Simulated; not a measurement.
All numbers below come from DFT PBE, scalar-relativistic, plane waves, PAW. All cells share a 420 eV cutoff and Γ-centred k meshes spaced at most about 0.3 Å⁻¹ (about 0.25 or finer for metals, 2π included). No spin polarisation.

Each guess is relaxed in cell and atoms at zero pressure, on a coarse mesh first where it starts far from rest and then on a converged one. The steps can't lower the symmetry of the start, but it can rise. Energies are static (0 K, no zero-point motion).

Two unrelaxed guesses for Ta₂NbO₂:

A.

```xyz
5
Lattice="4.7002 0.0000 0.0000 0.0000 4.7002 0.0000 0.0000 0.0000 3.1938" Properties=species:S:1:pos:R:3 pbc="T T T"
Ta    0.0000    2.3501    0.0000
Ta    2.3501    0.0000    0.0000
Nb    2.3501    2.3501    0.0000
O     0.0000    2.3501    1.5969
O     2.3501    0.0000    1.5969
```

B.

```xyz
5
Lattice="-1.8387 1.8387 4.9605 1.8387 -1.8387 4.9605 1.8387 1.8387 -4.9605" Properties=species:S:1:pos:R:3 pbc="T T T"
Ta    0.0000    1.8387    2.4802
Ta    1.8387    0.0000    2.4802
Nb    0.0000    0.0000    0.0000
O     0.0000    0.0000    6.1594
O     0.0000    0.0000    3.7615
```

Question: Do they relax into the same structure? If not, which is lower?

Answer: No. B ends lower, by 0.70 eV/atom. A: P4/mmm at 14.1 Å³/atom → P4/mmm at 20.9 Å³/atom; B: I4/mmm at 13.4 Å³/atom → I4/mmm at 15.1 Å³/atom. Counting O atoms around Nb and Ta (those within 1.25 times the shortest such distance or 1.15 times the sum of covalent radii; the shortest distance is added where it is long for a bond), the end of A has Ta 2, Nb 8 from 3.2 Å and the end of B has Ta 4, Nb 2. End of A. Conventional cell: a = 5.175 Å, c = 3.908 Å. Ta is surrounded by 2 O at 1.95 Å and 2 Nb at 2.59 Å; Nb has 4 Ta at 2.59 Å; O has 2 Ta at 1.95 Å. End of B. Conventional cell: a = 4.253 Å, c = 8.370 Å. Ta is surrounded by 4 O at 2.13 Å, 4 Nb at 2.98 Å and 4 Ta at 3.01 Å; around Nb lie 2 O at 2.17 Å and 8 Ta at 2.98 Å; O has 4 Ta at 2.13 Å and 1 Nb at 2.17 Å.

Cells without such a test can be saddle points. Shaken at random and relaxed again, the end of A falls into a cell with space group P4/mmm (No. 123), 1.25 eV/atom lower and the lowest form computed, so it is a saddle point or a shallow minimum. These runs have no spin–orbit coupling, which can matter for Ta. In I4/mmm, P4/mmm an odd number of electrons in the primitive cell allows no gap without spin; a larger cell or a magnetic state could open one. A magnetic state wasn't ruled out in cells without spin, among them I4/mmm, P4/mmm. Some types were kept out of the candidates beforehand, so the set may lack a known form.
